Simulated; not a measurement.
Computed with an electronic-structure code, DFT PBE, scalar-relativistic, plane waves, PAW. All cells share a 420 eV cutoff and Γ-centred k meshes spaced at most about 0.3 Å⁻¹ (about 0.25 or finer for metals, 2π included). No spin polarisation.

All energies are static (0 K, no zero-point motion).

Compare these two cells of ZrSi4Ru, each relaxed at this level.

A.

```xyz
6
Lattice="2.9794 0.0000 0.0000 -1.4897 2.5802 0.0000 0.0000 0.0000 12.0818" Properties=species:S:1:pos:R:3 pbc="T T T"
Zr    0.0000    0.0000    6.0409
Si    1.4897    0.8601    1.7768
Si    0.0000    1.7201    3.7700
Si    0.0000    1.7201    8.3118
Si    1.4897    0.8601   10.3050
Ru    0.0000    0.0000    0.0000
```

B.

```xyz
6
Lattice="4.1661 0.0000 0.0000 -2.0831 3.6080 0.0000 0.0000 0.0000 5.9512" Properties=species:S:1:pos:R:3 pbc="T T T"
Zr    0.0000    0.0000    0.0000
Si    0.0000    2.4053    1.7314
Si    0.0000    2.4053    4.2198
Si    2.0831    1.2027    4.2198
Si    2.0831    1.2027    1.7314
Ru    0.0000    0.0000    2.9756
```

Problem. Which would you expect to be lower, and how large is the difference?

Solution. They are level within the accuracy (3 meV/atom apart, with A the lower in these runs). A has space group P-6m2 (No. 187), 15.5 Å³/atom and no gap on its mesh; B has space group P6/mmm (No. 191), 14.9 Å³/atom and no gap. Counting Si atoms around Ru and Zr (those within 1.25 times the shortest such distance or 1.15 times the sum of covalent radii, 1.27 where that leaves under three), A has Zr 6, Ru 6 and B has Zr 12, Ru 12. B holds Si–Si nets (shortest 2.41 Å); in A the shortest Si–Si distance is 2.63 Å, near bonding range too. Both come from invented guesses.

For metals, differences of a few meV/atom aren't resolved. Cells relaxed within their symmetry can be saddle points.
